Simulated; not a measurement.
## Relaxing Na3F

These are results of DFT PBE, scalar-relativistic, plane waves, PAW, not measurements. Cutoff 420 eV, Γ-centred k mesh, Gaussian smearing, no spin polarisation in the final step.

Na3F was placed on the anti-BiF3 (D0_3) structure type (Fm-3m, No. 225), with F in place of Bi, Na in place of F, at a guessed volume.

```yaml
crystal:
  lattice:
    - [0.00000, 3.46377, 3.46377]
    - [3.46377, 0.00000, 3.46377]
    - [3.46377, 3.46377, 0.00000]
  atoms:
    - { symbol: Na, position: [0.50000, 0.50000, 0.50000] }
    - { symbol: Na, position: [0.25000, 0.25000, 0.25000] }
    - { symbol: Na, position: [0.75000, 0.75000, 0.75000] }
    - { symbol: F, position: [0.00000, 0.00000, 0.00000] }
```

Cell and atoms relax at zero pressure; the relaxation can't lower the symmetry of the start.

Energies over the elements count from the elements' standard structures at the same level (F₂ as a molecule), with no empirical corrections.

**Question.** Describe the relaxed structure.

**Answer.** It keeps Fm-3m (No. 225). The result has the BiF3 (D0_3) structure. Conventional cell: a = 7.390 Å. Na on Wyckoff site b (1 atom of the primitive cell) has 8 Na at 3.20 Å and 6 F at 3.70 Å; Na on Wyckoff site c (2 atoms of the primitive cell) has 4 F at 3.20 Å, 4 Na at 3.20 Å and 6 Na at 3.70 Å; F is coordinated by 8 Na at 3.20 Å and 6 Na at 3.70 Å.

```xyz
4
Lattice="0.0000 3.6951 3.6951 3.6951 0.0000 3.6951 3.6951 3.6951 0.0000" Properties=species:S:1:pos:R:3 pbc="T T T"
Na    3.6951    3.6951    3.6951
Na    1.8476    1.8476    1.8476
Na    5.5427    5.5427    5.5427
F     0.0000    0.0000    0.0000
```

**Question.** What are its volume, energy, density and gap?

**Answer.** The volume per atom is 25.23 Å³, the density is 1.45 g/cm³ and the energy over the elements is -0.73 eV/atom. The gap on the 12×12×12 mesh is 0 eV (a metal).

The final run used a 12×12×12 mesh on its 4-atom cell and 0.10 eV smearing. The k mesh leaves about 4 meV/atom of noise in metals. A structure relaxed within its symmetry needn't be a true minimum.

Cost: 3 runs of about 1.1 core-minutes in all, on Arm Neoverse V2 (shared hosts).